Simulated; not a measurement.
# NbPS: independent-particle optics, part 2 of 2

How does NbPS absorb light if electrons and holes don't interact? Plan: optics with PBE on 8×8×8; optics with r2SCAN on 8×8×8.

Plane waves, PAW; no local fields, no excitons. The steps go on from the part before.

## (3) Optics, r2SCAN

Contents of input.yaml:

```yaml
crystal:
  lattice:
    - [-1.7505901886, 2.3550838498, 5.9504704371]
    - [1.7505901886, -2.3550838498, 5.9504704371]
    - [1.7505901886, 2.3550838498, -5.9504704371]
  atoms:
    - { symbol: Nb, position: [0.377503519, 0.877503519, 0.5] }
    - { symbol: Nb, position: [0.622496481, 0.122496481, 0.5] }
    - { symbol: P, position: [0.2377053188, 0.5, 0.7377053188] }
    - { symbol: P, position: [0.7622946812, 0.5, 0.2622946812] }
    - { symbol: S, position: [0.7863816776, 0.7863816776, 0.0] }
    - { symbol: S, position: [0.2136183224, 0.2136183224, 0.0] }
kpoints:
  mp_grid: { grid: [8, 8, 8] }
hamiltonian:
  xc: r2scan
scf:
  occupations: { method: fermi_dirac, width: 0.02 }
output:
  optics:
    e_range: [0, 12]
    de: 0.05
    sigma: 0.1
    bands: { spectra_wanted_up_to: 12 }
```

On the command line:

```sh
dft run input.yaml --threads 2 --pin off --max-ram 20275MiB --backend cpu --events-out ev --progress --plain --runs-dir out
```

Output:

```text
basis.fft_grid_basis auto: the FFT boxes are laid along the combinations [[1, 0, 1], [0, 1, 1], [0, 0, 1]] of the cell's own vectors, 4.710, 3.501 and 6.635 Å long. The dense box has 36×27×50 points. Along the cell's own vectors, as sized, it would have 50×50×50, 2.57 times as many. Of the 8 symmetry operations that the crystal satisfies within crystal.symmetry.tolerance (time reversal apart; of a slab, those that keep its plane) the dense box along the cell's own vectors carries 8, and the one as laid loses 6 of those. basis.fft_grid_basis: typed keeps the cell's own vectors: state it where this run's energies or levels are differenced outside the engine with another run's, or held beside a run that keeps those vectors.
Engine: dft, x86_64-unknown-linux-gnu
Pseudopotentials: kind: paw
Pseudopotential: Nb, paw, valence charge 13, recommended cutoff 500 eV (meta_gga), Nb.paw
Pseudopotential: P, paw, valence charge 5, recommended cutoff 500 eV (meta_gga), P.paw
Pseudopotential: S, paw, valence charge 6, recommended cutoff 500 eV (meta_gga), S.paw
Functional definition: r2SCAN
  parameter k0 = 0.174
  parameter k1 = 0.065
  parameter a1 = 4.9479
  exchange = r2scan_x(k0 = k0, k1 = k1, a1 = a1)
  correlation = r2scan_c
Crystal: 6 atoms, lattice volume = 98.130 Å³
Basis set: ecut = 500 eV, 2487 PW (Γ), FFT grids on a1+a3, a2+a3, a3, exchange–correlation on 144×108×200 points (64 copies of the dense FFT grid, shifted against one another)
Bands: 30, of which v1, the nominal top of the filled ones, is band 24 counted from 1 (23 counted from 0)
Symmetry: 8 space group operations
Space group: Immm (ITA 71), of the structure as read, at distance tolerance 4.6e-5 Å
k-points: 95 of 512
Non-local potential: Nb, projectors of the file, l = 0: 3, l = 1: 2, l = 2: 2, l = 3: 1
Non-local potential: P, projectors of the file, l = 0: 2, l = 1: 2, l = 2: 2
Non-local potential: S, projectors of the file, l = 0: 2, l = 1: 2, l = 2: 2
PAW form: soft (Blöchl's): semilocal exchange-correlation on the pseudo side does not see the compensation charge
PAW frozen core: Nb, regenerated for the run's functional (the file was generated under x = pbe(κ = 0.804, μ = 0.2195149727645171), c = pbe(β = 0.06672455060314922))
PAW frozen core: P, regenerated for the run's functional (the file was generated under x = pbe(κ = 0.804, μ = 0.2195149727645171), c = pbe(β = 0.06672455060314922))
PAW frozen core: S, regenerated for the run's functional (the file was generated under x = pbe(κ = 0.804, μ = 0.2195149727645171), c = pbe(β = 0.06672455060314922))
PAW one-centre angular grid: Nb, 590 points (default); XC on 160 Gauss nodes
PAW one-centre angular grid: P, 302 points (default); XC on 160 Gauss nodes
PAW one-centre angular grid: S, 302 points (default); XC on 160 Gauss nodes
Initial density: superposition of atomic densities (neutral atoms: chi_scale 0, normalization atom), corrected by the library's trained network
Initial wavefunctions: pseudopotential atomic-orbital guess
Functional: x = r2scan, c = r2scan; τ floored in thin density (d = 2e-4 eV/Å³)
SCF iter   1: F=—  HF=-12462.946332 eV  |F-HF|=—  |Δ(HF+E_count)|=         —  Δρ=1.20e-2  dr2=1.74e-1  dr2_τ=7.99e-2  ethr=1.77e-3  ⟨swp⟩=7.0  Hψ=13776  notcnv=0
preconditioner: auto → Kerker (q_TF=auto, 2.422 Å⁻¹)  [metal: Δε(μ)=0.035 eV  Ē_g=8.071 eV  σ=0.020 eV  W_gap=0.41  n_scr=24 (ndim 8)  ℏωp=21.2 eV  f_vac=0.000  D(μ)=2.56/eV (n_scr^D=16)]
SCF iter   2: F=—  HF=-12463.009824 eV  |F-HF|=—  |Δ(HF+E_count)|=   6.35e-2  Δρ=5.60e-3  dr2=1.80e-2  dr2_τ=4.53e-3  ethr=3.63e-4  ⟨swp⟩=3.0  Hψ=5715  notcnv=0  defer=65
SCF iter   3: F=—  HF=-12463.016335 eV  |F-HF|=—  |Δ(HF+E_count)|=   6.51e-3  Δρ=2.26e-3  dr2=2.49e-3  dr2_τ=1.70e-4  ethr=3.75e-5  ⟨swp⟩=3.1  Hψ=5328  notcnv=0  defer=65
SCF iter   4: F=—  HF=-12463.018017 eV  |F-HF|=—  |Δ(HF+E_count)|=   1.68e-3  Δρ=2.82e-4  dr2=5.59e-5  dr2_τ=4.42e-6  ethr=5.19e-6  ⟨swp⟩=2.7  Hψ=5409  notcnv=0  defer=65
SCF iter   5: F=—  HF=-12463.018063 eV  |F-HF|=—  |Δ(HF+E_count)|=   4.60e-5  Δρ=5.82e-5  dr2=3.04e-6  dr2_τ=1.71e-7  ethr=1.16e-7  ⟨swp⟩=2.1  Hψ=4240  notcnv=0  defer=65
SCF iter   6: F=—  HF=-12463.018066 eV  |F-HF|=—  |Δ(HF+E_count)|=   2.38e-6  Δρ=1.34e-5  dr2=3.32e-7  dr2_τ=2.23e-8  ethr=6.34e-9  ⟨swp⟩=2.0  Hψ=4194  notcnv=0  defer=65
SCF iter   7: F=—  HF=-12463.018066 eV  |F-HF|=—  |Δ(HF+E_count)|=   5.08e-8  Δρ=3.52e-6  dr2=3.63e-8  dr2_τ=1.20e-9  ethr=6.92e-10  ⟨swp⟩=2.0  Hψ=4157  notcnv=0  defer=65
SCF iter   8: F=—  HF=-12463.018066 eV  |F-HF|=—  |Δ(HF+E_count)|=  3.98e-10  Δρ=1.06e-6  dr2=2.85e-9  dr2_τ=1.07e-10  ethr=7.57e-11  ⟨swp⟩=2.0  Hψ=3987  notcnv=0  defer=65
SCF iter   9: F=—  HF=-12463.018066 eV  |F-HF|=—  |Δ(HF+E_count)|=  2.36e-11  Δρ=2.69e-7  dr2=6.39e-11  dr2_τ=5.92e-12  ethr=5.93e-12  ⟨swp⟩=2.0  Hψ=4031  notcnv=0  defer=65
SCF iter  10: F=-12463.018066 eV  HF=-12463.018066 eV  |F-HF|=1.82e-12  |Δ(HF+E_count)|=  4.00e-11  Δρ=5.75e-8  dr2=3.62e-12  dr2_τ=1.96e-13  ethr=1.00e-12  ⟨swp⟩=6.9  Hψ=8632  notcnv=0
SCF 1 converged in 10 iterations: F = -12463.018066 eV  dr2 = 3.62e-12
NSCF: frozen V_eff on 95 k-points
Optics k sum: 0 of 95 k-points
[...]
output.optics: what the bands over the 55 summed would add to eps1, eps2 and the energy-loss function is held between a lower and an upper bound (8 Lanczos steps). eps1, eps2 and their loss function (loss_summed_bands) are given on every row as the summed bands alone make them. Along an axis, on a row where the two bounds hold the loss function to about 1 % of the greater of itself and 0.5 % of |1/eps|, its cell (loss_completed) is given, with the completed eps1 and eps2 that it is formed of (a cell that is left empty reads nan in the table and null in the record). The two bounds hold it so along every axis on all 240 rows up to 12.000 eV. The run works to bound the rows up to 12.000 eV and no higher ones: a peak of the loss function over that energy may be left empty with no warning. To have the run work for it, set output.optics.bands.spectra_wanted_up_to to a higher energy. perfect_screening_sum, loss_f_sum_n_eff and, beside carriers, perfect_screening_limit are those of loss_summed_bands: over the bounded function the two sums would run over rows that are not all bounded, and lack what the bands left out lay past the top of the energy grid. Bounded is said of the bands left out alone, which are those that the basis at basis.ecutwfc holds: it says nothing of that cutoff, of the k-point mesh, of what the sum inside its cells errs by (eps2_relative_error), of the factors of all_electron_strengths, nor of how far the SCF is converged. The bands left out are taken at the k-points, and what their mean over the points' cells stands off that by is in neither bound: the run's estimate of it, which the test of a row counts in, is 0.03 % of |eps| at the most among the values given; where the mean stood off by over 0.5 % the points' spread read 0.1 to 3 times that
SCF converged after 10 iterations
Free energy (F): -12463.018066 eV
Harris-Foulkes:  -12463.018066 eV  (|F-HF|=1.82e-12)
Internal energy: -12463.014746 eV  (E = F + TS)
E sigma→0 (E₀):  -12463.016406 eV
Entropy (-TS):   -0.003320 eV (-0.553 meV/atom)
Fermi energy:    13.344634 eV
--- Per-component energies (eV) ---
  E_band       = -193.317797
  E_kinetic    = 1146.203011
  E_local      = -2137.577937  (includes V_loc(G=0)·N_el)
  E_nonlocal   = 358.530424
  E_hartree    = 716.531154
  E_xc         = -643.659890
  E_vxc        = -796.984138  (∫ρ·V_xc dr)
  E_paw        = -8549.823151  (= ΣΔE_a)
  E_vpaw       = -240.259429  (= ΣTr[D̂ρ^β])
  E_aug_tail   = 0.000011  (compensation charges beyond the density's cutoff)
  E_vtau       = 43.707921  (kinetic-family band-sum trace: ∫τ·v_τ [+ j·A + Jᵃ·Aᵃ] dr)
  E_ewald      = -3352.432288
  E_core_change = -0.786079  (= ΣΔE_core)
  E_smearing   = -0.003320  (= −TS)
  E_closure    = 0.000000  (closes the sum)
  Σ components = -12463.018066   (vs F -12463.018066, Δ=0.00e0)
--- Band table (eV; the first three rows and the last of 95) ---
  k-point 0: bands = ["-44.5003", "-44.4506", "-20.0369", "-19.9402", "-19.8955", "-19.7933", "-19.7406", "-19.5551", "-2.6732", "-0.3833", "-0.0140", "4.3758", "5.0772", "5.8268", "6.6374", "8.6718", "9.1830", "9.2709", "10.7744", "11.0388", "11.0878", "11.2727", "12.0243", "12.6834", "13.2904", "13.6518", "14.7626", "15.1254", "15.3268", "15.3635"]
  k-point 1: bands = ["-44.4986", "-44.4493", "-20.0294", "-19.9395", "-19.8937", "-19.8216", "-19.7645", "-19.5540", "-2.4189", "-0.3252", "-0.0964", "3.4449", "5.9575", "6.2468", "6.9554", "8.4986", "9.0251", "9.0541", "10.3873", "10.5649", "10.9890", "11.0044", "11.2795", "12.4153", "13.7622", "13.7897", "15.0410", "15.2149", "15.4981", "15.6541"]
  k-point 2: bands = ["-44.4946", "-44.4460", "-20.0110", "-19.9386", "-19.8895", "-19.8885", "-19.8214", "-19.5517", "-1.7334", "-0.2872", "-0.1420", "2.4766", "6.6180", "6.9131", "7.5390", "8.1803", "8.5707", "8.9857", "9.3494", "10.0191", "10.3041", "10.6685", "10.8064", "12.5391", "13.8702", "14.5099", "14.9635", "15.5286", "15.6701", "15.9067"]
  k-point 94: bands = ["-44.4987", "-44.4523", "-20.0067", "-19.9532", "-19.8823", "-19.7988", "-19.7350", "-19.5883", "-2.1270", "-1.4106", "0.1301", "4.3857", "5.7215", "6.5784", "7.7586", "8.1330", "8.4372", "8.5516", "9.7779", "10.8129", "11.2314", "11.2446", "11.5402", "11.9252", "12.9054", "14.6663", "14.9192", "15.0338", "15.9946", "16.4047"]
```

Run time: 5.4 min. Hardware: 2 threads of AMD EPYC 7R13 (Zen 3), shared host; peak memory 3.1 GiB.

From the head of optics.tsv:

```
# eps2_relative_error = 0.0009
# drude_weight_relative_error = 0.0336
# drude_damping_ev = 0e0
# drude_plasma_energy_squared_ev2(xx yy zz xy xz yz) = 9.680084 10.322458 3.048340 -0.000000 0.000000 -0.000000
# drude_plasma_energy_ev(xx yy zz) = 3.111283 3.212858 1.745950
# f_sum_n_eff(xx yy zz) = 39.370068 39.620205 39.516290 of n_electrons = 48.000000
# n_bands = 55
# n_bands_set_by = photon_energy
# valid_up_to_ev = 15.774819
```

The dielectric function from optics.tsv, one row in 8 (narrow peaks fall between the rows):

```tsv
E (eV)	ε₂ xx	ε₂ yy	ε₂ zz	ε₁ xx	ε₁ yy	ε₁ zz
0.05	7.74	35.83	8.68	-3792.10	-4050.30	-1165.30
0.45	45.47	8.38	16.28	-48.63	-39.73	11.66
0.85	11.53	2.50	9.54	-4.23	3.21	25.91
1.25	13.18	5.01	27.15	6.99	14.49	31.49
1.65	10.89	5.72	24.03	7.14	16.68	0.51
2.05	10.73	7.51	18.04	7.30	21.57	12.58
2.45	9.80	14.62	18.07	8.72	21.55	7.90
2.85	11.10	23.09	16.68	9.13	20.79	5.15
3.25	9.58	25.18	14.38	7.62	7.55	3.25
3.65	10.59	18.01	11.89	9.29	3.54	5.23
4.05	13.20	16.38	11.90	7.61	7.36	8.18
4.45	12.62	17.74	19.09	6.83	2.03	5.65
4.85	13.60	18.06	14.89	3.37	2.68	0.86
5.25	15.02	17.68	14.28	4.09	-1.96	-0.87
5.65	12.66	14.06	11.81	-1.77	-3.77	-1.80
6.05	15.09	12.31	10.65	-1.33	-4.47	-5.74
6.45	9.61	10.46	7.08	-5.07	-4.16	-3.30
6.85	7.69	9.48	6.88	-4.67	-4.88	-3.39
7.25	5.51	7.32	5.48	-3.15	-5.32	-3.37
7.65	5.00	5.68	4.40	-2.63	-4.28	-1.96
8.05	5.19	5.57	4.99	-1.55	-3.48	-0.22
8.45	4.39	5.28	5.54	-1.65	-2.48	-1.32
8.85	4.25	5.05	4.70	-1.65	-3.66	-1.91
9.25	3.88	4.17	4.13	-0.90	-3.67	-1.35
9.65	4.20	3.31	3.80	-0.70	-3.06	-0.63
10.05	4.11	3.24	4.44	-0.58	-2.04	0.20
10.45	4.76	3.32	6.02	-0.90	-1.94	-1.17
10.85	4.28	3.54	5.14	-1.42	-1.86	-2.49
11.25	3.81	3.57	4.23	-1.72	-2.94	-2.28
11.65	3.45	2.68	3.26	-1.47	-2.45	-2.49
```

Tallest peaks of ε₂ (mean of the periodic axes): 37.5 at 0.30 eV, 18.8 at 1.50 eV, 18.1 at 3.00 eV. The bands are partly filled, so the low end hangs on the mesh and the damping.

## (4) The levels side by side

| level | mesh | tallest peak of ε₂ | time |
| --- | --- | --- | --- |
| PBE | 8×8×8 | 60.6 at 0.20 eV | 3.8 min |
| r2SCAN | 8×8×8 | 37.5 at 0.30 eV | 5.4 min |

## (5) Results

What follows sums up all 2 parts.

```
                  quantity            value
   tallest peak of ε₂, PBE  60.6 at 0.20 eV
tallest peak of ε₂, r2SCAN  37.5 at 0.30 eV
```

The bands overlap (by 0.8 eV on the mesh), so no ε∞ is quoted there; free carriers add a Drude term, which without damping shows in ε₁ alone. For such bands the peaks and the Drude weight on a 8×8×8 mesh aren't converged.
